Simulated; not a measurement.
Level of theory: DFT PBE, scalar-relativistic, plane waves, PAW. Settings: cutoff 420 eV, Γ-centred meshes spaced at most about 0.3 Å⁻¹, and about 0.25 Å⁻¹ or finer for metals (2π included), Gaussian smearing. No spin polarisation.

All energies are static (0 K, no zero-point motion).

Two relaxed structures of Sr3Zn2H:

1.

```
CELL_PARAMETERS angstrom
5.13125 0.00000 0.00000
0.00000 5.13125 0.00000
0.00000 0.00000 8.62813
ATOMIC_POSITIONS crystal
Sr 0.50000 0.00000 0.02521
Sr 0.00000 0.50000 0.02521
Sr 0.50000 0.50000 0.42433
Zn 0.50000 0.50000 0.79892
Zn 0.00000 0.00000 0.26770
H 0.00000 0.00000 0.45863
```

2.

```
CELL_PARAMETERS angstrom
9.15190 0.00000 0.00000
-4.57595 7.92578 0.00000
0.00000 0.00000 4.66341
ATOMIC_POSITIONS crystal
Sr 0.14877 0.85123 0.00000
Sr 0.14877 0.29755 0.00000
Sr 0.70245 0.85123 0.00000
Zn 0.33333 0.66667 0.74525
Zn 0.33333 0.66667 0.25475
H 0.00000 0.00000 0.00000
```

**Question.** Which form is favoured at zero pressure, and by what margin per atom?

**Answer.** Cell 1 is lower, by 44 meV/atom. Cell 1 has space group P4mm (No. 99), 37.9 Å³/atom and no gap on its mesh; cell 2 has space group P-6m2 (No. 187), 56.4 Å³/atom and no gap. Counting Sr or Zn atoms around H (for each partner element, those within 1.25 times its shortest distance or 1.15 times the sum of covalent radii, where it is the nearest in units of that sum or under 1.3), cell 1 has H 1 and cell 2 has H 3. The denser one is the lower, and pressure would at first widen the difference. Even the lower one lies +0.21 eV/atom against the reference forms of the elements (uncorrected), so neither is stable at this level. In cell 1, Sr on a site of symmetry 2mm has 4 Zn at 3.22–3.31 Å and 4 Sr at 3.63 Å; Zn on its first site has 5 Sr at 3.22–3.23 Å; H is surrounded by 1 Zn at 1.65 Å and 4 Sr at 3.64 Å; 2 more sites not described. In cell 2, Sr is surrounded by 1 H at 2.36 Å, 2 Zn at 3.16 Å and 2 Sr at 4.08 Å; Zn is surrounded by 2 Zn at 2.29–2.38 Å and 3 Sr at 3.16 Å; H is surrounded by 3 Sr at 2.36 Å. Both come from invented guesses. The lowest form computed isn't among them: it has space group P4/mmm (No. 123), 27.8 Å³/atom and lies 279 meV/atom below the best shown.

With hydrogen, zero-point motion can shift such differences by 10 meV/atom or more. Cells relaxed within their symmetry can be saddle points. Some structure types and database cells were kept out of the candidates from the start, so a known form may be missing.
